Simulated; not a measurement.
## Zone-centre phonons of HfSi: input and output

Theory: DFT PBE0, scalar-relativistic, plane waves, PAW.

Launched with:
```bash
dft run input.yaml --threads 4 --pin off --max-ram 12288MiB --backend cpu --events-out ev --progress --plain --runs-dir out
```

Input (bare energies are in eV):
```yaml
crystal:
  lattice:
    - [0.0, 2.6711, 2.6711]
    - [2.6711, 0.0, 2.6711]
    - [2.6711, 2.6711, 0.0]
  atoms:
    - { symbol: Hf, position: [0.0, 0.0, 0.0] }
    - { symbol: Si, position: [0.5, 0.5, 0.5] }
basis:
  ecutwfc: 420
kpoints:
  mp_grid: { grid: [10, 10, 10] }
hamiltonian:
  xc: pbe0
scf:
  occupations: { method: fermi_dirac, width: 0.15 }
output:
  eigenvalues: true
phonons:
  method: fd
  eigenvectors: true
  amplitude: 0.01
  supercell: [1, 1, 1]
```

Results section of the output:
```
--- Phonons: 2 displaced members + reference (amplitude 0.01 Å, Σ member SCF iterations 32) ---
  symmetry images taken by strict's conditions (phonons.symmetry_images: auto; settled by no image being taken that strict refuses)
  ASR residual: 6.301e-4 → 0.000e0 eV/Å²; symmetrization residual: 1.842e-4 eV/Å²
  largest component of a force at the reference: 1.8e-29 eV/Å
  ASR residual per site (eV/Å²): 6.30e-4 3.47e-5
  Γ frequencies (cm⁻¹): 0.00 0.00 0.00 349.09 349.09 349.09
  density of states and harmonic sums: on the 20×20×20 q-mesh, interpolated from the force constants of a 1×1×1 supercell (no non-analytic term)
  largest difference from the sums on the solved wave vectors: F 4.85e-1 eV, S 7.44e-4 and C_V 2.58e-4 eV/K
  zero-point energy: 0.082567 eV/cell skipped modes (ω ≤ 0): 3   left out of the sums: 6.25e-5 of the cell's modes: C_V's classical limit lies that fraction below 3 k_B per atom; for a crystal, a wire or a layer, F and S can be off by ...
```

Time: 91 s on 4 threads of Arm Neoverse V2, on a shared host, peak memory 4.6 GiB.

The cell is the ideal cubic rocksalt prototype; whether it is the stable structure of this composition wasn't checked. In a metal, frequencies and elastic constants depend on the k mesh and the smearing, soft modes and shear constants most. Spin–orbit coupling is left out, which matters for heavy elements.